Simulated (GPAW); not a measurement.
NdN:

```
CELL_PARAMETERS angstrom
3.38628 0.00000 0.00000
-1.69314 2.93260 0.00000
0.00000 0.00000 3.30484
ATOMIC_POSITIONS crystal
Nd 0.00000 0.00000 0.00000
N 0.66667 0.33333 0.50000
```

The cell comes from a database or a generator and needn't be the stable form of this composition.

Base run:

* Program: GPAW 26.7.0
* Functional: PBE
* Potentials or basis: GPAW PAW data sets (gpaw-data 1.2.1)
* Cutoff: 600 eV
* Basis: pw
* k mesh: 6 × 6 × 6
* Occupations: gaussian, width 0.05 eV
* Spin: collinear spin, ferromagnetic start
* Starting moments: [3.0, 0.0] μB
* Hubbard terms: Nd f U = 10 eV

Its results: band gap on the k mesh none (metal or under the smearing width); pressure -1.7 GPa; net moment 3.01 μB per cell; site moments Nd +2.96; N -0.04 μB.

**Question.** The run is repeated on the same cell with these changes: hubbard terms from Nd f U = 10 eV to Nd f U = 5 eV. What comes out?

**Answer.** Band gap on the k mesh none (metal or under the smearing width); pressure -3.9 GPa; net moment 3.00 μB per cell; site moments Nd +2.96; N -0.05 μB.

Caveats: the cutoff is short for stress and forces, so pressures can be off by a GPa or more; one-centre terms of the f shell are cut off; the magnetic or orbital state may not be the lowest; spin-orbit coupling is left out, which moves the levels of the heavy elements.

Cost: of two timed runs behind this (inputs of 2 atoms), the shorter needed 51 s of wall time and the longer 63 s, on one thread of Intel Xeon at 2.7 GHz. The hosts were shared, so the times are rough.
